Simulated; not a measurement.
Trial structures of BeS5: starts and ends

These are results of DFT PBE, scalar-relativistic, plane waves, PAW, not measurements. Settings: cutoff 420 eV, Γ-centred meshes spaced at most about 0.3 Å⁻¹, and about 0.25 Å⁻¹ or finer for metals (2π included), Gaussian smearing. No spin polarisation in the final relaxations.

Each guess was relaxed in cell and atoms at zero pressure, within the symmetry of its start. Temperature and zero-point effects are left out. Coordination counts S atoms around Be (those within 1.25 times the shortest such distance or 1.15 times the sum of covalent radii; a plus sign parts nearer from farther groups; the shortest distance is added where it is long for a bond).

```tsv
guess	made from	start group	V start (Å³/atom)	end group	V end (Å³/atom)	coordination at the end	gap on mesh (eV)	E over the lowest end (meV/atom)
1	MgAg5 type	P-62m	18.4	P-62m	22.9	Be 6 from 2.5 Å	0	384
2	random cell	P6/mmm	25.5	P6/mmm	18.9	Be 2	0	216
3	random cell	P4/mmm	25.0	P4/mmm	22.7	Be 16+4 from 3.7 Å	0	757
4	Be5Au type	F-43m	21.0	F-43m	16.3	Be 16 from 3.0 Å	0	965
5	CeFe5 type	P6/mmm	21.6	?	?	?	?	?
6	random cell	P4/mmm	20.7	P4/mmm	34.9	Be 2	0	0
```

Guess 5 as it starts:

Space group P6/mmm (No. 191). a = 5.721 Å, b = 5.721 Å, c = 4.568 Å, α = 90.00°, β = 90.00°, γ = 120.00°
```tsv
atom	site	symmetry	x	y	z
Be	1a	6/mmm	0.0000	0.0000	0.0000
S	3g	mmm	0.0000	0.5000	0.5000
S	2c	-6m2	0.3333	0.6667	0.0000
```

Task: Predict the end of this guess and its energy over the lowest end.

Result: It ends in space group P6/mmm (No. 191), with a = 6.588 Å, c = 3.164 Å, 19.8 Å³/atom and no gap. It lies 0.76 eV/atom over the lowest end, within the noise of guess 3 and below guess 4. Counting S atoms around Be, this end has Be 18 from 3.7 Å and the lowest (guess 6) has Be 2. The lowest (guess 6) holds S–S units of three or more atoms (shortest 2.13 Å); in this end the shortest S–S distance is 2.47 Å, near bonding range too.

```
Be S
1.0
     6.58787    0.00000    0.00000
    -3.29394    5.70526    0.00000
     0.00000    0.00000    3.16388
Be S
1 5
Direct
  0.00000 0.00000 0.00000
  0.00000 0.50000 0.50000
  0.33333 0.66667 0.00000
  0.66667 0.33333 0.00000
  0.50000 0.00000 0.50000
  0.50000 0.50000 0.50000
```

Energies over the elements count from the elements' standard structures at the same level, with no fitted energy shifts.

Task: Is the lowest end bound against the elements?

Result: No: its formation energy is +0.31 eV/atom. The separate elements lie lower, so it is unstable against them.

The k mesh leaves some 4 meV/atom of noise in the energy of each metallic cell. No dispersion correction is applied, so the spacing and binding between layers, chains or molecules are poorly described (P4/mmm at 34.9 Å³/atom, P6/mmm at 18.9 Å³/atom, P-62m, P4/mmm at 22.7 Å³/atom), and this can change margins and order among such cells. A magnetic state wasn't ruled out in cells without spin, among them P4/mmm at 34.9 Å³/atom, P4/mmm at 22.7 Å³/atom, P6/mmm at 19.8 Å³/atom, F-43m. The reference form of S is held partly by dispersion forces, which this level lacks. Cells relaxed within their symmetry can be saddle points. A lower structure may well exist outside this small set. Some candidate types were left out of the draw beforehand, so a known form may be missing.

Timing: 6 of the runs behind this (PBE cell relaxation; inputs of 6 atoms) needed 28 s to 2.5 min of wall time each (median 69 s), on one thread of Intel Xeon Platinum 8259CL (Skylake/Cascade Lake). Launch command: `dft run input.yaml --threads 1 --pin off --max-ram 2560MiB --backend cpu --events-out ev --progress --plain --runs-dir out`. The hosts were shared, and the program was a development build.
